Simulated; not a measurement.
Trial structure of ZrAs, not yet relaxed:

```cif
data_structure
_symmetry_space_group_name_H-M 'P4/mmm'
_symmetry_Int_Tables_number 123
_cell_length_a 3.5081
_cell_length_b 3.5081
_cell_length_c 4.1320
_cell_angle_alpha 90.000
_cell_angle_beta 90.000
_cell_angle_gamma 90.000
_cell_volume 50.85
loop_
_atom_site_label
_atom_site_type_symbol
_atom_site_symmetry_multiplicity
_atom_site_Wyckoff_symbol
_atom_site_fract_x
_atom_site_fract_y
_atom_site_fract_z
_atom_site_occupancy
Zr1 Zr 1 c 0.50000 0.50000 0.00000 1
As1 As 1 d 0.50000 0.50000 0.50000 1
```

All numbers below come from an electronic-structure code, DFT PBE, scalar-relativistic, plane waves, PAW. Cutoff 420 eV; k points 6×6×4 on the computed 2-atom cell (Γ-centred); Gaussian smearing, width 0.10 eV; no spin polarisation.

The zero of energy is the elements' standard structures at the same level; no fitted shifts are applied.

Question: How far from equilibrium is it?

Answer: The pressure is 50.5 GPa (the mean over three directions, positive in compression), the largest force is 0.00 eV/Å (symmetry fixes the atoms), and the energy is +2.97 eV/atom against the elements. The shortest distance is 2.07 Å.

Question: Is it a good guess?

Answer: A poor one: relaxing gains about 2.8 eV/atom (the start's value is from the coarse mesh, so the gain is rough) in 17 ionic steps and ends at +0.17 eV/atom on the finer mesh. The symmetry stays P4/mmm (No. 123). The volume per atom shrinks by 8.2 %, from 25.4 to 23.3 Å³. The shortest distance goes from 2.07 Å (Zr–As) to 2.69 Å (Zr–As). The ratio c/a of the conventional cell changes by a factor of 1.55. Conventional cell: a = 2.948 Å, c = 5.372 Å. Zr is surrounded by 2 As at 2.69 Å and 4 Zr at 2.95 Å; As has 2 Zr at 2.69 Å and 4 As at 2.95 Å.

The last run used an 18×18×10 mesh (in the run's order of axes) for its 2-atom cell and Gaussian smearing of 0.10 eV. The reference form of As is held partly by dispersion forces, which this level lacks. The relaxation can't lower the symmetry of the start, and the grade says only how near the guess is to its own end. A structure relaxed within its symmetry needn't be a true minimum.

Wall time of the runs with 2 atoms in the input, where recorded: PBE single point (2 runs), 2.8 to 9.3 s each; PBE cell relaxation (2 runs), 37 to 97 s each. They ran on one thread of Arm Neoverse N1. Launch command: `dft run input.yaml --threads 1 --pin off --max-ram 2048MiB --backend cpu --events-out ev --progress --plain --runs-dir out`. The times give a sense of scale, and aren't a controlled comparison. The hosts were shared with other jobs. The program was a development build.
